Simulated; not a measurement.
Theory: DFT PBE, scalar-relativistic, plane waves, PAW. All cells share a 420 eV cutoff and Γ-centred k meshes spaced about 0.3 Å⁻¹ or finer (0.25 for metals, 2π included). Collinear spin where magnetic atoms keep a moment.

All energies are static (0 K, no zero-point motion).

Two relaxed structures of Li2RuBr3:

A. (no moments)

```xyz
6
Lattice="-1.9080 1.9080 8.1526 1.9080 -1.9080 8.1526 1.9080 1.9080 -8.1526" Properties=species:S:1:pos:R:3 pbc="T T T"
Li    0.0000    0.0000    5.5716
Li    0.0000    0.0000   10.7336
Ru    0.0000    0.0000    0.0000
Br    0.0000    0.0000   13.6960
Br    0.0000    0.0000    2.6092
Br    0.0000    0.0000    8.1526
```

B. (ferromagnetic moments up to 2.5 μB)

```xyz
6
Lattice="3.8145 0.0000 0.0000 -1.9073 3.3035 0.0000 0.0000 0.0000 9.9773" Properties=species:S:1:pos:R:3 pbc="T T T"
Li    1.9073    1.1012    6.5873
Li    0.0000    2.2023    3.3900
Ru    0.0000    0.0000    0.0000
Br    1.9073    1.1012    1.7623
Br    0.0000    2.2023    8.2150
Br    0.0000    0.0000    4.9887
```

Question: Which placement of the atoms is lower in energy, and by how much?

Answer: A is lower, by 23 meV/atom. The two share one framework of sites and differ in which element sits where. A has space group I4/mmm (No. 139), 19.8 Å³/atom and no gap on its mesh; B has space group P-3m1 (No. 164), 21.0 Å³/atom and no gap. Counting Br atoms around Li and Ru (those within 1.25 times the shortest such distance or 1.15 times the sum of covalent radii; a plus sign parts nearer from farther groups), A has Li 5+1, Ru 6 and B has Li 6, Ru 6. Their magnetic states differ too. The denser one is the lower, and pressure would at first widen the difference. Both come from trial cells of a structure search.

The k mesh leaves some 4 meV/atom of noise in the energy of each metallic cell. The magnetic state reached may not be the lowest. Trial moments fell under 0.15 μB along the way in I4/mmm; another start might hold them. Cells relaxed within their symmetry can be saddle points.

Time and hardware: 3 of the runs behind this (PBE cell relaxation; inputs of 6 atoms) took 2.9 to 11 min of wall time each, on one thread of Arm Neoverse N1. Launch command: `dft run input.yaml --threads 1 --pin off --max-ram 2560MiB --backend cpu --events-out ev --progress --plain --runs-dir out`. The hosts were shared, so the times are rough. The program was a development build.
